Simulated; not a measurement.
# ZrH5: competing structures

Computed with an electronic-structure code, DFT PBE, scalar-relativistic, plane waves, PAW. All cells share a 420 eV cutoff and Γ-centred k meshes spaced at most about 0.3 Å⁻¹ (about 0.25 or finer for metals, 2π included). No spin polarisation.

Formation energies are uncorrected and refer to the elements' standard structures at the same level (H₂ as a molecule).

Temperature and zero-point effects are left out. The comparison covers the computed candidates alone. The k mesh leaves some 4 meV/atom of noise in the energy of each metallic cell. Weakly bound directions are ill-defined at this level, which has no dispersion term (P-3m1), and this can change margins and order among such cells. With hydrogen, zero-point motion can shift formation energies by some tens of meV/atom.

Invented guesses were relaxed alike, and ends that match in structure were merged. ΔE counts from the first row. Coordination counts H atoms around Zr (those within 1.25 times the shortest such distance or 1.15 times the sum of covalent radii). The ends were matched against large subsets of the Crystallography Open Database and the Materials Project, so a missing match doesn't prove that a structure is unreported.

```tsv
#	reached from	type and space group	atoms	Å³/atom	coordination	ΔE (meV/atom)	gap on mesh (eV)	in databases
1	a cell proposed by chemical analogy	P-3m1 (No. 164)	12	13.0	Zr 7	0	0.00	no match
2	YMg5 type (C2/m), changed on relaxing	P6/mmm (No. 191)	6	6.4	Zr 14	130	0.00	no match
3	random cell	Cm (No. 8)	6	6.7	Zr 12	136	0.00	no match
4	random cell	F-43m (No. 216)	6	6.1	Zr 16	446	0.00	no match
```

The lowest: Space group P-3m1 (No. 164), trigonal, a = 3.213 Å, c = 17.474 Å. Around Zr lie 7 H at 2.05–2.10 Å and 6 Zr at 3.21 Å; H on its first site is surrounded by 1 H at 0.75 Å; around H on its second site lies 1 H at 0.75 Å; H on its third site is surrounded by 1 H at 0.75 Å; H on its fourth site is surrounded by 4 Zr at 2.05–2.09 Å, 3 H at 2.22 Å and 3 H at 2.63 Å; 1 more site not described. Its energy over the elements is −0.18 eV/atom. A negative formation energy is needed for stability but isn't enough: competing phases decide. An observed structure of this formula, if there is one, may be missing.

```cif
data_structure
_symmetry_space_group_name_H-M 'P-3m1'
_symmetry_Int_Tables_number 164
_cell_length_a 3.2134
_cell_length_b 3.2134
_cell_length_c 17.4736
_cell_angle_alpha 90.000
_cell_angle_beta 90.000
_cell_angle_gamma 120.000
_cell_volume 156.26
loop_
_atom_site_label
_atom_site_type_symbol
_atom_site_symmetry_multiplicity
_atom_site_Wyckoff_symbol
_atom_site_fract_x
_atom_site_fract_y
_atom_site_fract_z
_atom_site_occupancy
Zr1 Zr 2 d 0.33333 0.66667 0.08486 1
H1 H 2 d 0.66667 0.33333 0.68787 1
H2 H 2 d 0.66667 0.33333 0.64496 1
H3 H 2 c 0.00000 0.00000 0.47855 1
H4 H 2 d 0.33333 0.66667 0.96535 1
H5 H 2 c 0.00000 0.00000 0.14138 1
```

The second: Space group P6/mmm (No. 191), hexagonal, a = 3.280 Å, c = 4.116 Å. Zr has 14 H at 2.06–2.12 Å; H on a site of symmetry 3m has 4 H at 1.89–1.92 Å, 3 Zr at 2.12 Å and 4 H at 2.19–2.20 Å; H on a site of symmetry 6/mmm has 2 Zr at 2.06 Å and 12 H at 2.19 Å. Counting H atoms around Zr, the first has Zr 7 and the second has Zr 14. The first holds H–H pairs as short as in free H₂ molecules (shortest 0.75 Å); in the second the shortest H–H distance is 1.89 Å. Cells relaxed within their symmetry can be saddle points. Some candidate types were left out of the draw beforehand, so a known form may be missing.
